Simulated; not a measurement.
All numbers below come from DFT PBE, scalar-relativistic, plane waves, PAW. All cells share a 420 eV cutoff and Γ-centred k meshes spaced at most about 0.3 Å⁻¹ (about 0.25 or finer for metals, 2π included). Spin is collinear.

Temperature and zero-point effects are left out.

Problem. Order these relaxed structures of ZrNbTe3 by energy, lowest first, with the energy over the lowest of them.
A.
(parallel moments up to 1.7 μB)
```
CELL_PARAMETERS angstrom
5.38120 0.00000 0.00000
0.00000 5.38120 0.00000
0.00000 0.00000 5.38120
ATOMIC_POSITIONS crystal
Zr 0.00000 0.00000 0.00000
Nb 0.50000 0.50000 0.50000
Te 0.00000 0.50000 0.50000
Te 0.50000 0.00000 0.50000
Te 0.50000 0.50000 0.00000
```

B.
(parallel moments up to 0.8 μB)
```
CELL_PARAMETERS angstrom
6.29914 0.00000 0.00000
-3.14957 5.45522 0.00000
0.00000 0.00000 4.97379
ATOMIC_POSITIONS crystal
Zr 0.00000 0.00000 0.00000
Nb 0.00000 0.00000 0.50000
Te 0.48349 0.00000 0.00000
Te 0.00000 0.48349 0.00000
Te 0.51651 0.51651 0.00000
```

C.
(parallel moments up to 2.8 μB)
```
CELL_PARAMETERS angstrom
3.35847 1.93901 4.11590
-3.35847 1.93901 4.11590
0.00000 -3.87803 4.11590
ATOMIC_POSITIONS crystal
Zr 0.50000 0.50000 0.50000
Nb 0.00000 0.00000 0.00000
Te 0.50000 0.50000 0.00000
Te 0.00000 0.50000 0.50000
Te 0.50000 0.00000 0.50000
```

D.
(parallel moments up to 3.2 μB, with smaller opposite ones on Te)
```
CELL_PARAMETERS angstrom
5.53837 0.00000 0.00000
0.00000 5.53837 0.00000
0.00000 0.00000 5.53837
ATOMIC_POSITIONS crystal
Zr 0.50000 0.50000 0.50000
Nb 0.00000 0.00000 0.00000
Te 0.50000 0.00000 0.50000
Te 0.50000 0.50000 0.00000
Te 0.00000 0.50000 0.50000
```

E.
(parallel moments up to 1.7 μB)
```
CELL_PARAMETERS angstrom
5.17522 0.00000 0.00000
0.00000 5.17522 0.00000
0.00000 0.00000 7.29310
ATOMIC_POSITIONS crystal
Zr 0.50000 0.50000 0.29246
Nb 0.00000 0.00000 0.27904
Te 0.50000 0.50000 0.93391
Te 0.50000 0.00000 0.45949
Te 0.00000 0.50000 0.45949
```

Solution. E (0 meV/atom), A (471 meV/atom), C (525 meV/atom), D (558 meV/atom), B (863 meV/atom). Forms: E P4mm; A cubic perovskite type, Pm-3m; C R-3m; D cubic perovskite type, Pm-3m; B P-62m. Counting Te atoms around Nb and Zr (those within 1.25 times the shortest such distance or 1.15 times the sum of covalent radii; a plus sign parts nearer from farther groups; the shortest distance is added where it is long for a bond): E has Zr 1+4, Nb 4; A has Zr 12 from 3.8 Å, Nb 6; C has Zr 6, Nb 6; D has Zr 6, Nb 12 from 3.9 Å; B has Zr 6, Nb 12 from 3.9 Å. All come from invented guesses.

Weakly bound directions are ill-defined at this level, which has no dispersion term (P4mm), and this can change margins and order among such cells. These runs have no spin–orbit coupling, which can matter for Te. Another magnetic order may lie lower. Cells relaxed within their symmetry can be saddle points. Some structure types and database cells were kept out of the candidates from the start, so a known form may be missing.
